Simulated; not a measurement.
Theory: DFT PBE, scalar-relativistic, plane waves, PAW. All cells share a 420 eV cutoff and Γ-centred k meshes spaced at most about 0.3 Å⁻¹ (2π included). No spin polarisation in the final relaxations.

These are static total energies at zero pressure.

Two relaxed structures of Be2ZnO3:

A. Space group I-4m2 (No. 119), tetragonal, a = 2.844 Å, c = 12.659 Å. Around Be lie 4 O at 1.68–1.69 Å; Zn has 4 O at 1.96 Å; O on a site of symmetry 2mm is surrounded by 2 Be at 1.68 Å and 2 Zn at 1.96 Å; around O on a site of symmetry -4m2 lie 4 Be at 1.69 Å.

B. Space group P-3m1 (No. 164), trigonal, a = 2.724 Å, c = 6.907 Å. Be has 6 O at 1.86–1.89 Å; Zn has 6 O at 2.11 Å; O on a site of symmetry 3m is surrounded by 3 Be at 1.86 Å and 3 Zn at 2.11 Å; around O on a site of symmetry -3m lie 6 Be at 1.89 Å.

Question: Which would you expect to be lower, and how large is the difference?

Answer: A is lower, by 0.41 eV/atom. A has Be and Zn ordered on zinc blende sites, space group I-4m2 (No. 119), 8.5 Å³/atom and a gap of 3.08 eV on its mesh; B has Be and Zn ordered on rock salt sites, space group P-3m1 (No. 164), 7.4 Å³/atom and a gap of 3.52 eV. Counting O atoms around Be and Zn (those within 1.25 times the shortest such distance or 1.15 times the sum of covalent radii), A has Be 4, Zn 4 and B has Be 6, Zn 6. The lower one is the more open, so pressure narrows the difference. Both come from invented guesses.

Kohn–Sham gaps at this level usually fall short of measured ones. Cells relaxed within their symmetry can be saddle points. The I-4m2 cell of Be2ZnO3 came from shaking the P-3m1 one.

Cost: of two of the runs behind this (PBE cell relaxation; inputs of 6 atoms), the shorter took 15 s of wall time and the longer 77 s, on one thread of Arm Neoverse V2. Launch command: `dft run input.yaml --threads 1 --pin off --max-ram 2560MiB --backend cpu --events-out ev --progress --plain --runs-dir out`. The hosts were shared with other jobs. The program was a development build.
